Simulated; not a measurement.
Level of theory: DFT PBE, scalar-relativistic, plane waves, PAW. Several structures of P3C were relaxed, and the powder pattern of one of them was computed from 10° to 70° in 2θ (λ = 1.5406 Å; lines under 1 % are left out).

Cu Kα1 powder pattern (kinematic, no thermal factors).
2θ (°) (relative intensity): 12.32 (100), 21.41 (30), 24.78 (18), 28.47 (47), 32.98 (10), 35.90 (2), 37.54 (2), 42.19 (1), 43.63 (1), 45.51 (6), 45.98 (19), 50.82 (12), 52.53 (5), 52.92 (28), 54.18 (3), 55.75 (1), 57.37 (3), 58.92 (2), 63.44 (3), 65.24 (9), 67.75 (2), 69.17 (1)

Task: Which structure gives it?
1.

```cif
data_structure
_symmetry_space_group_name_H-M 'Cmmm'
_symmetry_Int_Tables_number 65
_cell_length_a 2.6977
_cell_length_b 5.9654
_cell_length_c 7.0911
_cell_angle_alpha 90.000
_cell_angle_beta 90.000
_cell_angle_gamma 90.000
_cell_volume 114.12
loop_
_atom_site_label
_atom_site_type_symbol
_atom_site_symmetry_multiplicity
_atom_site_Wyckoff_symbol
_atom_site_fract_x
_atom_site_fract_y
_atom_site_fract_z
_atom_site_occupancy
P1 P 4 l 0.50000 0.00000 0.81720 1
P2 P 2 d 0.00000 0.00000 0.50000 1
C1 C 2 a 0.00000 0.00000 0.00000 1
```

2.

```cif
data_structure
_symmetry_space_group_name_H-M 'Fm-3m'
_symmetry_Int_Tables_number 225
_cell_length_a 5.7560
_cell_length_b 5.7560
_cell_length_c 5.7560
_cell_angle_alpha 90.000
_cell_angle_beta 90.000
_cell_angle_gamma 90.000
_cell_volume 190.71
loop_
_atom_site_label
_atom_site_type_symbol
_atom_site_symmetry_multiplicity
_atom_site_Wyckoff_symbol
_atom_site_fract_x
_atom_site_fract_y
_atom_site_fract_z
_atom_site_occupancy
P1 P 8 c 0.25000 0.75000 0.75000 1
P2 P 4 b 0.50000 0.00000 0.00000 1
C1 C 4 a 0.00000 0.00000 0.00000 1
```

3.

```cif
data_structure
_symmetry_space_group_name_H-M 'P6_3/mmc'
_symmetry_Int_Tables_number 194
_cell_length_a 8.2920
_cell_length_b 8.2920
_cell_length_c 3.4811
_cell_angle_alpha 90.000
_cell_angle_beta 90.000
_cell_angle_gamma 120.000
_cell_volume 207.28
loop_
_atom_site_label
_atom_site_type_symbol
_atom_site_symmetry_multiplicity
_atom_site_Wyckoff_symbol
_atom_site_fract_x
_atom_site_fract_y
_atom_site_fract_z
_atom_site_occupancy
P1 P 6 h 0.24635 0.49270 0.25000 1
C1 C 2 d 0.33333 0.66667 0.75000 1
```

4.

```cif
data_structure
_symmetry_space_group_name_H-M 'Im-3m'
_symmetry_Int_Tables_number 229
_cell_length_a 4.5698
_cell_length_b 4.5698
_cell_length_c 4.5698
_cell_angle_alpha 90.000
_cell_angle_beta 90.000
_cell_angle_gamma 90.000
_cell_volume 95.43
loop_
_atom_site_label
_atom_site_type_symbol
_atom_site_symmetry_multiplicity
_atom_site_Wyckoff_symbol
_atom_site_fract_x
_atom_site_fract_y
_atom_site_fract_z
_atom_site_occupancy
P1 P 6 b 0.50000 0.00000 0.00000 1
C1 C 2 a 0.00000 0.00000 0.00000 1
```

Result: 3. Its strongest line, at 2θ = 12.32°, has d = λ/(2 sin θ) = 7.181 Å and is the (1 0 0) reflection of the conventional P6_3/mmc cell with a = 8.292 Å, c = 3.481 Å. The others have their strongest lines at 29.9° (1); 44.5° (2); 39.4° (4).

The cells needn't be stable.
